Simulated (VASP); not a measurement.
# InP: electron-phonon matrix elements along a path, 4 variants

InP, F-43m (no. 216), 2 atoms in the cell. PBE, electron-phonon matrix elements; PAW potentials In_d, P (PBE set).

| Variation | Matrix elements (ELPH_DECOMPOSE) | Coupling from Gamma to X, over all modes and the final bands (meV) | Coupling from Gamma to L, over all modes and the final bands (meV) | Coupling from Gamma to K, over all modes and the final bands (meV) | Coupling from Gamma to W, over all modes and the final bands (meV) | Final bands summed | Time (s) |
|---|---|---|---|---|---|---|---|
| highest valence state at Gamma | VDPR | 348 | 376 | 349 | 344 | 9 | 420 |
| lowest conduction state at Gamma | VDPR | 188 | 141 | 145 | 130 | 4 | 417 |
| highest valence state at Gamma, pseudo matrix elements | VDQ | 336 | 362 | 334 | 328 | 9 | 420 |
| lowest conduction state at Gamma, pseudo matrix elements | VDQ | 122 | 127 | 112 | 117 | 4 | 417 |

Limits: Runs without spin-orbit coupling miss its shifts and splittings of the bands, which are large with heavy elements; the force constants come from a small supercell; values that sum over different numbers of final bands can't be compared.

## Input of the first row

INCAR.step1:
```
ALGO = Normal
EDIFF = 1E-8
EDIFFG = -0.001
EFERMI = MIDGAP
ENCUT = 340
GGA = PE
IBRION = 2
ISIF = 3
ISMEAR = 0
LASPH = T
LCHARG = F
LREAL = F
LWAVE = F
NELM = 100
NSW = 60
PREC = Accurate
SIGMA = 0.01
```

INCAR.step2, as INCAR.step1 but for:
```
- EDIFFG = -0.001
- IBRION = 2
- ISIF = 3
- NSW = 60
+ LEPSILON = T
```

INCAR.step3:
```
ALGO = Normal
EDIFF = 1E-6
EFERMI = MIDGAP
ELPH_POT_GENERATE = T
ELPH_POT_LATTICE = 0.0000000000 2.9737636336 2.9737636336 2.9737636336 0.0000000000 2.9737636336 2.9737636336 2.9737636336 0.0000000000
ENCUT = 340
GGA = PE
IBRION = 6
ISMEAR = 0
KPAR = 2
LASPH = T
LCHARG = F
LREAL = F
LWAVE = F
NELM = 100
NFREE = 2
NSW = 1
PHON_BORN_CHARGES = 2.67374 0.00000 0.00000 0.00000 2.67374 0.00000 0.00000 0.00000 2.67374 -2.67374 0.00000 0.00000 0.00000 -2.67374 0.00000 0.00000 0.00000 -2.67374
PHON_DIELECTRIC = 17.34294 0.00000 0.00000 0.00000 17.34294 0.00000 0.00000 0.00000 17.34294
POTIM = 0.015
PREC = Accurate
SIGMA = 0.01
```

INCAR.step4:
```
ALGO = Normal
EDIFF = 1E-8
EFERMI = MIDGAP
ELPH_DECOMPOSE = VDPR
ELPH_DRIVER = MELS
ELPH_IGNORE_IMAG_PHONONS = T
ELPH_NBANDS = 9
ELPH_RUN = T
ELPH_SELFEN_BAND_START = 1
ELPH_SELFEN_BAND_STOP = 9
ELPH_SELFEN_IKPT = 1
ENCUT = 340
GGA = PE
ISMEAR = 0
LASPH = T
LCHARG = F
LREAL = F
LWAVE = F
NELM = 100
PREC = Accurate
SIGMA = 0.01
```

KPOINTS.step1:
```
k-points
0
Gamma
  9 9 9
```

KPOINTS.step2:
```
k-points
0
Gamma
  10 10 10
```

KPOINTS.step3:
```
Automatic mesh
0
Gamma
  2 2 2
  0 0 0
```

KPOINTS.step4:
```
k-points
0
Gamma
  6 6 6
```

KPOINTS_ELPH:
```
path GXWKGLUWLK,UX
11
line-mode
reciprocal
 0.0000000000  0.0000000000  0.0000000000  G
 0.5000000000  0.0000000000  0.5000000000  X

 0.5000000000  0.0000000000  0.5000000000  X
 0.5000000000  0.2500000000  0.7500000000  W

 0.5000000000  0.2500000000  0.7500000000  W
 0.3750000000  0.3750000000  0.7500000000  K

 0.3750000000  0.3750000000  0.7500000000  K
[... 10 lines left out ...]

 0.5000000000  0.2500000000  0.7500000000  W
 0.5000000000  0.5000000000  0.5000000000  L

 0.5000000000  0.5000000000  0.5000000000  L
 0.3750000000  0.3750000000  0.7500000000  K

 0.6250000000  0.2500000000  0.6250000000  U
 0.5000000000  0.0000000000  0.5000000000  X
```

POSCAR.step1:
```
InP
1.0
    0.0000000000      2.9305000000      2.9305000000
    2.9305000000      0.0000000000      2.9305000000
    2.9305000000      2.9305000000      0.0000000000
In P
1 1
Direct
    0.0000000000      0.0000000000      0.0000000000
    0.7500000000      0.7500000000      0.7500000000
```

POSCAR.step2:
```
In P
 1.0000000000000000
     0.0000000000000000    2.9737636335891051    2.9737636335891051
     2.9737636335891051   -0.0000000000000000    2.9737636335891051
     2.9737636335891051    2.9737636335891051    0.0000000000000000
 In  P
   1   1
Direct
  0.0000000000000000  0.0000000000000000 -0.0000000000000000
  0.7500000000000000  0.7500000000000000  0.7500000000000000
```

POSCAR.step3:
```
In P
 1.0000000000000000
     0.0000000000000000    5.9475272671782102    5.9475272671782102
     5.9475272671782102    0.0000000000000000    5.9475272671782102
     5.9475272671782102    5.9475272671782102    0.0000000000000000
 In  P
   8   8
Direct
  0.0000000000000000  0.0000000000000000 -0.0000000000000000
  0.0000000000000000  0.0000000000000000  0.4999999999999999
  0.0000000000000000  0.4999999999999999 -0.0000000000000000
 -0.0000000000000001  0.4999999999999999  0.5000000000000001
  0.4999999999999999  0.0000000000000000 -0.0000000000000000
  0.4999999999999999 -0.0000000000000001  0.5000000000000001
  0.4999999999999999  0.4999999999999999 -0.0000000000000000
  0.4999999999999999  0.4999999999999999  0.4999999999999999
  0.3750000000000000  0.3750000000000000  0.3750000000000000
  0.3750000000000001  0.3750000000000001  0.8750000000000000
  0.3749999999999999  0.8750000000000000  0.3750000000000002
  0.3750000000000001  0.8750000000000000  0.8750000000000000
  0.8750000000000000  0.3749999999999999  0.3750000000000002
  0.8750000000000000  0.3750000000000001  0.8750000000000000
  0.8750000000000000  0.8750000000000000  0.3750000000000001
  0.8750000000000000  0.8750000000000000  0.8750000000000000
```

Commands (each step's output is kept before the next begins):
```
cat potpaw_PBE.64/In_d/POTCAR potpaw_PBE.64/P/POTCAR > POTCAR
cp INCAR.step1 INCAR
cp KPOINTS.step1 KPOINTS
cp POSCAR.step1 POSCAR
mpirun -np 4 vasp_std > vasp.out
cp CONTCAR POSCAR
cp INCAR.step2 INCAR
cp KPOINTS.step2 KPOINTS
cp POSCAR.step2 POSCAR
mpirun -np 4 vasp_std > vasp.out
cp INCAR.step3 INCAR
cp KPOINTS.step3 KPOINTS
cp POSCAR.step3 POSCAR
mpirun -np 4 vasp_std > vasp.out
cp CONTCAR_ELPH POSCAR
cp INCAR.step4 INCAR
cp KPOINTS.step4 KPOINTS
mpirun -np 4 vasp_std > vasp.out
```

Changes of the last row against the first:
```
(step 4)
- ELPH_DECOMPOSE = VDPR
- ELPH_SELFEN_BAND_STOP = 9
- ELPH_NBANDS = 9
+ ELPH_DECOMPOSE = VDQ
+ ELPH_SELFEN_BAND_STOP = 13
+ ELPH_NBANDS = 13
```

VASP 6.6.1 took 420 s on 4 cores (AMD EPYC 9R45 (Zen 5)), a shared host.
